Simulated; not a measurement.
A crystal relaxed with r2SCAN in a PAW code has space group Pm-3m (No. 221) and a = 2.623 Å.

| atom | site | x | y | z |
| --- | --- | --- | --- | --- |
| Xx | 1a | 0.0000 | 0.0000 | 0.0000 |
| O | 1b | 0.5000 | 0.5000 | 0.5000 |

With r2SCAN the valence top lies at M and the conduction bottom at Γ, 3.49 eV higher; the smallest vertical gap, at Γ, is 4.55 eV. With HSE06 the valence top lies at M and the conduction bottom at Γ, 4.20 eV higher; the smallest vertical gap, at Γ, is 5.29 eV. Meshes: r2SCAN 10×10×10, HSE06 6×6×6. r2SCAN's ε∞ is 3.4 in all directions.

Task: Which element is Xx?
A. Mg
B. Hg
C. Ba
D. Be

Result: A. Xx is Mg: MgO, CsCl type. Mg is surrounded by 8 O at 2.27 Å; O is surrounded by 8 Mg at 2.27 Å.

The calculation is spin-unpolarised, and the structure need not be a phase that has been made.

The meshes of the hybrids are coarse, so their gaps aren't converged to the digits shown.

Time and hardware: 8 timed runs behind this (inputs of 2 atoms) took 0.96 to 12 s of wall time each (median 4.9 s), on 4 threads of Arm Neoverse N1. The hosts were shared, so the times are rough. The program was a development build.
